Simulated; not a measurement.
# Ag3PO4 — quadrupolar parameters

The cell is a refined structure from the COD whose atoms were relaxed with PBE, the cell held.

Space group P-43n (No. 218); a = 6.0260 Å.

| site | Wyckoff | site symmetry | x | y | z |
| --- | --- | --- | --- | --- | --- |
| Ag | 6d | -4.. | 0.2500 | 0.0000 | 0.5000 |
| P | 2a | 23. | 0.0000 | 0.0000 | 0.0000 |
| O | 8e | .3. | 0.1498 | 0.1498 | 0.1498 |

One atom of each set is listed.

Computed with an electronic-structure code: DFT, r2SCAN, plane waves and PAW, scalar-relativistic, 500 eV cutoff, Γ-centred 4×4×4 k-points, Fermi–Dirac smearing 0.02 eV.

Conventions: |V_zz| ≥ |V_yy| ≥ |V_xx|, η = (V_xx − V_yy)/V_zz, C_Q = eQV_zz/h.

17O: I = 5/2, Q = -25.58 mb. Nuclear quadrupole moments: year-2017 set (Pyykkö).

```
site  atoms                              first shell  V_zz (10²¹ V/m²)     η  C_Q (MHz)
  Ag      6        4 O at 2.37 Å; also 4 O at 3.33 Å             14.24  0.00          –
   P      2                            4 O at 1.56 Å              0.00     –          –
   O      8  1 P at 1.56 Å; also 6 Ag at 2.37–3.33 Å              8.42  0.00      -5.21
```

An axis of threefold or higher order runs through Ag and O, so V_zz lies along it and η is zero. P sits on a cubic site, where every gradient vanishes.

Ag, P have no stable isotope with a ground-state quadrupole moment in the table, so no C_Q is given.

The largest force is 0.6 eV/Å, so the atoms aren't at the calculated equilibrium and relaxing them would move these values. Without spin–orbit coupling (the program notes it for Ag) the gradients can shift by some per cent, and by up to a factor of two, as the program warns.

Hardware: 1 thread of Arm Neoverse V1 (aarch64; 8 cores open to the job, memory cap 2.5 GiB, no GPU), a shared host with a load of 0.6 a core. Wall time 63 s, CPU time 63 s, peak memory 0.82 GiB.
